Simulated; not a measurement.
Two states of TiO

```yaml
crystal:
  lattice:
    - [4.46309, 2.23154, 2.23154]
    - [2.23154, 4.46309, 2.23154]
    - [2.23154, 2.23154, 4.46309]
  atoms:
    - { symbol: Ti, position: [0.00000, 0.00000, 0.00000] }
    - { symbol: Ti, position: [0.50000, 0.50000, 0.50000] }
    - { symbol: O, position: [0.25000, 0.25000, 0.25000] }
    - { symbol: O, position: [0.75000, 0.75000, 0.75000] }
```

Single point with PBE, with U_eff = 6.53 eV on Ti d (all-electron-ortho-atomic projectors). Cutoff 420 eV, PAW datasets, 7×7×7 (shifted by 0.5, 0.5, 0.5 steps) k mesh, fermi-dirac filling (width 0.0538 eV).

State A: Ti1 up, Ti2 up (collinear spin). State B: Ti1 up, Ti2 down (collinear spin).

Task: Which state is lower, and how do they differ?

Result: State B is lower by 47.2 meV an atom at zero smearing.

| state | free energy (meV/atom) | largest moment in a small sphere (μB) | net moment (μB/cell) | gap on mesh (eV) | pressure (GPa) | largest force (eV/Å) |
| --- | --- | --- | --- | --- | --- | --- |
| A | 47.2 | 1.44 | 4.00 | 1.82 | 17.5 | 0.00 |
| B | 0.0 | 1.42 | 0.00 | 2.43 | 15.1 | 0.00 |

Origin: a known structure type with other elements, at an estimated volume, so it need not be a known compound. Caveats: atoms or cell far from equilibrium; an odd or shifted mesh can miss the band edges, so this level's true gap may be smaller.

Cost: of two timed runs behind this (inputs of 4 atoms), the shorter needed 2 min of wall time and the longer 2.3 min, on one thread (processor not recorded). The program was a development build.
